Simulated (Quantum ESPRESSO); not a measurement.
AgAu, 2 atoms in the cell. Symmetry: P4/mmm, No. 123, tetragonal system. The conventional cell has a = 3.057 Å, b = 3.057 Å, c = 4.295 Å, α = 90.00°, β = 90.00°, γ = 90.00°. Ag (site symmetry 4/mmm) is surrounded by 8 Au at 3.05 Å and 4 Ag at 3.06 Å. Around Au (site symmetry 4/mmm) lie 8 Ag at 3.05 Å and 4 Au at 3.06 Å. The cell was built by a generator and needn't be a form met in nature.

| Property | Result |
| --- | --- |
| Program | Quantum ESPRESSO 7.5 |
| Task | single point |
| Functional | PBE |
| Potentials or basis | SSSP 1.3 efficiency PBE |
| Cutoff | 816 eV |
| Density cutoff | 3265 eV |
| k mesh | 9 × 9 × 6 |
| Occupations | fermi-dirac, width 0.05 eV |
| Spin | no spin polarisation |
| Mixing beta | 0.5 |
| Most SCF iterations | 120 |
| SCF threshold | 4e-10 Ry |

Potentials or basis: SSSP 1.3 efficiency PBE.

The run is started by

```sh
$ OMP_NUM_THREADS=1 pw.x -in pw.in > pw.out
```

Hardware: 1 thread of Arm Neoverse V1, on a shared host.

Problem. Estimate the wall time of this run.

Solution. It took 52 s on 1 thread of Arm Neoverse V1, with other jobs on the host, peak memory 0.1 GiB. Counts: scf iterations 9, k pools 1, bands 27, k points 60, g dense 17009.
